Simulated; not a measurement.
## CaH₁₂Cl₂O₆ with one atom moved: 35Cl nuclear quadrupole resonance

Cell: a diffraction structure from the COD, relaxed with PBE at fixed cell and then changed (atom 7 (H) moved by 0.05 Å).

```
Ca H Cl O
1.0
     7.87600    0.00000    0.00000
    -3.93800    6.82082    0.00000
     0.00000    0.00000    3.95400
Ca H Cl O
1 12 2 6
Direct
  0.00000 0.00000 0.00000
  0.76543 0.11371 0.51822
  0.88629 0.65172 0.51822
  0.34828 0.23457 0.51822
  0.11371 0.76543 0.48178
  0.65172 0.88629 0.48178
  0.23487 0.34677 0.46959
  0.43592 0.10035 0.09916
  0.89965 0.33557 0.09916
  0.66443 0.56408 0.09916
  0.10035 0.43592 0.90084
  0.33557 0.89965 0.90084
  0.56408 0.66443 0.90084
  0.66667 0.33333 0.40298
  0.33333 0.66667 0.59702
  0.78518 0.00000 0.50000
  0.00000 0.78518 0.50000
  0.21482 0.21482 0.50000
  0.31103 0.00000 0.00000
  0.00000 0.31103 0.00000
  0.68897 0.68897 0.00000
```

Sites (sets of like atoms) are named by element and the number of their first atom in this list.

All values are calculated (DFT, PBE, plane waves and PAW, scalar-relativistic, 420 eV cutoff, Γ-centred 3×3×5 k-points, Fermi–Dirac smearing 0.02 eV), not measured.

35Cl: I = 3/2, Q = -81.12 mb (year-2017 value). Static lattice, zero field.

Problem. At which frequencies do the 35Cl NQR lines lie?

Solution. For I = 3/2 there is one line, ν = (|C_Q|/2)(1 + η²/3)^½.

| site | atoms | V_zz (10²¹ V/m²) | C_Q (MHz) | η | line frequencies (MHz) |
| --- | --- | --- | --- | --- | --- |
| Cl14 | 14 | -3.26 | 6.40 | 0.01 | 3.20 |
| Cl15 | 15 | -3.13 | 6.14 | 0.10 | 3.07 |

Problem. And for ³⁷Cl (I = 3/2, Q = -63.93 mb) on Cl14?

Solution. C_Q scales with Q to 5.04 MHz, with lines at 2.52 MHz.

The atoms aren't relaxed after the move (largest force 0.3 eV/Å).

Run time: the run behind this (21 atoms in its input) took 17 s of wall time on one thread of AMD EPYC 9R45 (Zen 5). The command was `dft run input.yaml --threads 1 --pin off --max-ram 3072MiB --backend cpu --events-out ev --progress --plain --runs-dir out`. The host was shared, so the time is rough. The program was a development build.
